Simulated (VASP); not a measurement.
# Ca₁₂O: harmonic vibrations of an adsorbate, by atoms left free

Ca₁₂O, slab, 13 atoms in the cell. PBE, harmonic vibrations; PAW potentials Ca_sv, O (PBE set).

| Atoms left free | Zero-point energy (eV) | Vibrational entropy at 298 K (meV/K) | Displaced cells | Ionic steps, all stages | Electronic steps, all stages |
|---|---|---|---|---|---|
| the adsorbate | 0.063 | 0.172 | 6 | 35 | 525 |
| the adsorbate and the three nearest surface atoms | 0.129 | 1.558 | 24 | 53 | 739 |
| the adsorbate and four metal atoms around it | 0.151 | 1.976 | 30 | 59 | 793 |

Limits: the slab is thin and the surface cell small, so the value carries both errors; the zero-point energy and the entropy count all atoms left free, so they grow with their number.

## Input of the first row

INCAR.step1:
```
SYSTEM = Ca12O
  PREC = Accurate
  ENCUT = 400
  EDIFF = 1E-7
  ISMEAR = 1
  SIGMA = 0.1
  LREAL = .False.
  LASPH = .True.
  NELM = 100
  ALGO = Normal
  LWAVE = .False.
  LCHARG = .False.
  KPAR = 2
  IBRION = 2
  NSW = 100
  ISIF = 2
  EDIFFG = -0.01
  POTIM = 0.5
```

INCAR.step2, as INCAR.step1 but for:
```
- IBRION = 2
- NSW = 100
- ISIF = 2
- EDIFFG = -0.01
- POTIM = 0.5
+ IBRION = 5
+ NFREE = 2
+ POTIM = 0.015
+ NSW = 1
```

KPOINTS:
```
k-points
0
Gamma
  3 3 1
```

POSCAR.step1:
```
Ca12O
1.0
    7.9031910720      0.0000000000      0.0000000000
    3.9515955360      6.8443642393      0.0000000000
    0.0000000000      0.0000000000     21.6229284887
Ca O
12 1
Selective dynamics
Direct
    0.1666666667      0.1666666667      0.2774832282  F F F
    0.6666666667      0.1666666667      0.2774832282  F F F
    0.1666666667      0.6666666667      0.2774832282  F F F
    0.6666666667      0.6666666667      0.2774832282  F F F
   -0.1666666667      0.3333333333      0.4266981806  T T T
    0.3333333333      0.3333333333      0.4266981806  T T T
   -0.1666666667      0.8333333333      0.4266981806  T T T
    0.3333333333      0.8333333333      0.4266981806  T T T
    0.0000000000      0.0000000000      0.5759131329  T T T
    0.5000000000      0.0000000000      0.5759131329  T T T
    0.0000000000      0.5000000000      0.5759131329  T T T
    0.5000000000      0.5000000000      0.5759131329  T T T
    0.1666666667      0.1666666667      0.6132379290  T T T
```

POSCAR.step2:
```
Ca12O
1.0
    7.9031910720      0.0000000000      0.0000000000
    3.9515955360      6.8443642393      0.0000000000
    0.0000000000      0.0000000000     21.6229284887
Ca O
12 1
Selective dynamics
Direct
    0.1666666667      0.1666666667      0.2774832282  F F F
    0.6666666667      0.1666666667      0.2774832282  F F F
    0.1666666667      0.6666666667      0.2774832282  F F F
    0.6666666667      0.6666666667      0.2774832282  F F F
    0.8337378708      0.3331310645      0.4176437370  F F F
    0.3331310645      0.3331310645      0.4176437370  F F F
    0.8333333333      0.8333333333      0.4269892348  F F F
    0.3331310645      0.8337378708      0.4176437370  F F F
    0.0159025623      0.0159025623      0.5724959700  F F F
    0.4681948753      0.0159025623      0.5724959700  F F F
    0.0159025623      0.4681948753      0.5724959700  F F F
    0.5000000000      0.5000000000      0.5548990201  F F F
    0.1666666667      0.1666666667      0.5969708666  T T T
```

Commands (each step's output is kept before the next begins):
```
cat potpaw_PBE.64/Ca_sv/POTCAR potpaw_PBE.64/O/POTCAR > POTCAR
cp INCAR.step1 INCAR
cp POSCAR.step1 POSCAR
mpirun -np 8 vasp_std > vasp.out
# POSCAR: the relaxed cell, only the named atoms free
cp INCAR.step2 INCAR
cp POSCAR.step2 POSCAR
mpirun -np 8 vasp_std > vasp.out
```

VASP 6.6.1 took 1306 s on 8 cores (AMD EPYC 9R45 (Zen 5)), a shared host.
